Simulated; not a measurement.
input.yaml

```yaml
crystal:
  lattice:
    - [-1.4845750877, 1.4845750877, 1.4845750877]
    - [1.4845750877, -1.4845750877, 1.4845750877]
    - [1.4845750877, 1.4845750877, -1.4845750877]
  atoms:
    - { symbol: P, position: [0.0, 0.0, 0.0] }
hamiltonian:
  xc: pbe
  pseudopotentials:
    kind: paw
    paw:
      P: "pseudopotentials/P.paw"
basis:
  ecutwfc: 420
  fft_grid_basis: typed
kpoints:
  mp_grid: { grid: [16, 16, 16], shift: [0, 0, 0] }
magnetization:
  spin_polarized: false
scf:
  occupations: { method: fermi_dirac, width: 0.1 }
  lower_state_search: "off"
output:
  stress: true
  write_density: true
  write_potential: true
  elf: true
  volumetric_format: npy
```

Output

```
Engine: dft, x86_64-unknown-linux-gnu
Pseudopotentials: kind: paw
Pseudopotential: P, paw, valence charge 5, recommended cutoff 420 eV (normal) 
Functional definition: PBE
  parameter kappa = 0.804
  parameter beta = 0.06672455060314922
  exchange = pbe_x(kappa = kappa, mu = beta*pi^2/3)
  correlation = pbe_c(beta = beta)
Crystal: 1 atoms, lattice volume = 13.088 Å³
Basis set: ecut = 420 eV, 249 PW (Γ)
Bands: 7, of which v1, the nominal top of the filled ones, is band 3 counted from 1 (2 counted from 0)
Symmetry: 48 space group operations
Space group: Im-3m (ITA 229), of the structure as read, at distance tolerance 2.4e-5 Å
k-points: 145 of 4096
Non-local potential: P, projectors of the file, l = 0: 2, l = 1: 2, l = 2: 2
PAW form: soft (Blöchl's): semilocal exchange-correlation on the pseudo side does not see the compensation charge
PAW one-centre angular grid: P, 110 points (default); XC on 64 Gauss nodes
Initial density: superposition of atomic densities (neutral atoms: chi_scale 0, normalization atom), corrected by the library's trained network
Initial wavefunctions: pseudopotential atomic-orbital guess
Functional: x = pbe(κ = 0.804, μ = 0.2195149727645171), c = pbe(β = 0.06672455060314922)
SCF iter   1: F=—  HF=-754.968549 eV  |F-HF|=—  |Δ(HF+E_count)|=         —  Δρ=2.92e-3  dr2=4.80e-4  ethr=1.77e-3  ⟨swp⟩=6.1  Hψ=9651  notcnv=0
SCF iter   2: F=—  HF=-754.968734 eV  |F-HF|=—  |Δ(HF+E_count)|=   1.85e-4  Δρ=1.48e-3  dr2=1.18e-4  ethr=9.61e-6  ⟨swp⟩=1.6  Hψ=2271  notcnv=0
SCF iter   3: F=—  HF=-754.968797 eV  |F-HF|=—  |Δ(HF+E_count)|=   6.33e-5  Δρ=1.52e-4  dr2=2.62e-6  ethr=2.37e-6  ⟨swp⟩=1.0  Hψ=988  notcnv=0
SCF iter   4: F=—  HF=-754.968797 eV  |F-HF|=—  |Δ(HF+E_count)|=   7.75e-7  Δρ=4.62e-5  dr2=2.64e-7  ethr=5.24e-8  ⟨swp⟩=2.0  Hψ=1341  notcnv=0
iter 5 did not close the SCF: its close was put off for the readings that it lacked (scf_convergence_deferred on its scf_iter line)
SCF iter   5: F=-754.968797 eV  HF=-754.968797 eV  |F-HF|=5.07e-11  |Δ(HF+E_count)|=   1.21e-7  Δρ=1.50e-6  dr2=1.73e-10  ethr=5.29e-9  ⟨swp⟩=2.0  Hψ=1355  notcnv=0
SCF iter   6: F=-754.968797 eV  HF=-754.968797 eV  |F-HF|=0.00e0  |Δ(HF+E_count)|=  9.78e-11  Δρ=1.38e-7  dr2=1.38e-12  ethr=3.46e-12  ⟨swp⟩=5.0  Hψ=5446  notcnv=0
SCF 1 converged in 6 iterations: F = -754.968797 eV  dr2 = 1.38e-12
SCF converged after 6 iterations
Free energy (F): -754.968797 eV
Harris-Foulkes:  -754.968797 eV  (|F-HF|=0.00e0)
Internal energy: -754.951499 eV  (E = F + TS)
E sigma→0 (E₀):  -754.960148 eV
Entropy (-TS):   -0.017297 eV (-17.297 meV/atom)
Fermi energy:    12.816216 eV
--- Per-component energies (eV) ---
  E_band       = 29.954537
  E_kinetic    = 71.909765
  E_local      = -10.429450  (includes V_loc(G=0)·N_el)
  E_nonlocal   = 33.482231
  E_hartree    = 2.213552
  E_xc         = -62.301618
  E_vxc        = -61.995241  (∫ρ·V_xc dr)
  E_paw        = -569.208683  (= ΣΔE_a)
  E_vpaw       = -7.439878  (= ΣTr[D̂ρ^β])
  E_aug_tail   = 0.000003  (compensation charges beyond the density's cutoff)
  E_ewald      = -220.617300
  E_smearing   = -0.017297  (= −TS)
  E_closure    = 0.000000  (closes the sum)
  Σ components = -754.968797   (vs F -754.968797, Δ=0.00e0)
--- Stress (GPa, compression-positive) ---
        9.404825      -0.000000      -0.000000
        0.000000       9.404825       0.000000
       -0.000000      -0.000000       9.404825
  P = ⅓ Tr σ = 9.4048 GPa (94.048 kbar)
--- Band table (eV; the first three rows and the last of 145) ---
  k-point 0: bands = ["-4.5672", "20.8246", "20.8246", "20.8246", "24.7958", "24.7958", "24.7958"]
  k-point 1: bands = ["-4.4420", "19.9048", "20.2663", "20.7310", "24.4445", "25.0434", "25.5610"]
  k-point 2: bands = ["-4.0668", "17.8307", "19.2030", "20.4641", "23.6132", "24.9044", "27.2399"]
  k-point 144: bands = ["9.2579", "9.9747", "9.9747", "9.9747", "14.7437", "14.7437", "36.5328"]
```

Launched by

```sh
dft run input.yaml --threads 1 --pin off --max-ram 3584MiB --backend cpu --events-out ev --progress --plain --runs-dir out
```

On 1 thread of Intel(R) Xeon(R) Platinum 8259CL CPU @ 2.50GHz (Skylake/Cascade Lake) (shared host) this took about 2.5 s of wall time and 2.2 s of CPU time.
